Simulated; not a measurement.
Relaxing SrSO4

Level of theory: DFT PBE, scalar-relativistic, plane waves, PAW. Cutoff 420 eV, Γ-centred k mesh, Gaussian smearing, no spin polarisation in the final step.

The start puts SrSO4 on the sites of a reported RbAlF4 cell (P4/mmm, No. 123), with Sr in place of Rb, S in place of Al, O in place of F, at a guessed volume.

```yaml
crystal:
  lattice:
    - [3.74516, 0.00000, 0.00000]
    - [0.00000, 3.74516, 0.00000]
    - [0.00000, 0.00000, 6.45529]
  atoms:
    - { symbol: Sr, position: [0.50000, 0.50000, 0.50000] }
    - { symbol: S, position: [0.00000, 0.00000, 0.00000] }
    - { symbol: O, position: [0.50000, 0.00000, 0.00000] }
    - { symbol: O, position: [0.00000, 0.50000, 0.00000] }
    - { symbol: O, position: [0.00000, 0.00000, 0.27700] }
    - { symbol: O, position: [0.00000, 0.00000, 0.72300] }
```

Cell and atoms relax at zero pressure; the relaxation can't lower the symmetry of the start. After a coarse first stage the cell is made exact in the group found at 0.06 Å.

Energies over the elements count from the elements' standard structures at the same level (O₂ as a molecule), with no empirical corrections.

(1) Describe the relaxed structure.

(2) What are its volume, energy, density and gap?

Answers

(1) It keeps P4/mmm (No. 123). Conventional cell: a = 3.482 Å, c = 5.506 Å. Sr is coordinated by 8 O at 2.71 Å; S is coordinated by 2 O at 1.61 Å and 4 O at 1.74 Å; O on Wyckoff site f (2 atoms of the primitive cell) is coordinated by 2 S at 1.74 Å; O on Wyckoff site g (2 atoms of the primitive cell) has 1 S at 1.61 Å.

```
Sr S O
1.0
     3.48215    0.00000    0.00000
     0.00000    3.48215    0.00000
     0.00000    0.00000    5.50608
Sr S O
1 1 4
Direct
  0.50000 0.50000 0.50000
  0.00000 0.00000 0.00000
  0.50000 0.00000 0.00000
  0.00000 0.50000 0.00000
  0.00000 0.00000 0.29275
  0.00000 0.00000 0.70725
```

(2) The volume per atom is 11.13 Å³ and the density is 4.57 g/cm³. The energy over the elements is -1.14 eV/atom. The gap on the 12×12×8 mesh is 0 eV (a metal).

The final run used a 12×12×8 mesh on its 6-atom cell and 0.10 eV smearing. The k mesh leaves about 4 meV/atom of noise in metals. Symmetry constrained the relaxation, so the result can be a saddle point. The steps took about 2.3 core-minutes in all.